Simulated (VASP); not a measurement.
Runs of VASP 6.6.1 on GaSb. The cell holds a slab with vacuum, 2 atoms: a = 4.311 Å, b = 4.311 Å, c = 24.879 Å, α = 90.00°, β = 90.00°, γ = 120.00°. The cell was built by a generator and needn't be a form met in nature.

```tsv
cell	k mesh	gap on the mesh (eV)	largest force (eV/Å)
P3m1, 200.23 Å³/atom	6 × 6 × 1	0.98	(a)
P3m1, 200.17 Å³/atom	6 × 6 × 1	0.99	0.01
P3m1, 133.93 Å³/atom	12 × 12 × 1	1.39	0.59
P3m1, 200.23 Å³/atom	12 × 12 × 1	0.99	0.01
```

Alike in all rows: task single point; level PBEsol; potentials or basis VASP PAW PBE potentials, release 64 (Ga_d, Sb); no spin polarisation; cutoff (eV) 520; smearing gaussian 0.02 eV.

Estimate the missing entries.

(a) 0.02.

Caveats: the PAW data sets were made with another functional, which shifts forces and pressure a little; spin-orbit coupling is left out, which moves the levels of the heavy elements.

A k mesh can miss the band edges, and the runs leave out spin-orbit coupling on Ga, Sb.

Timing: 4 timed runs behind this (PBEsol single point; inputs of 2 atoms) took 63 s to 2.6 min of wall time each, on one MPI rank of Intel Xeon Platinum 8488C (Sapphire Rapids). Launch command: `mpirun -np 1 vasp_std > vasp.out`. The hosts were shared with other jobs, which can slow a run.
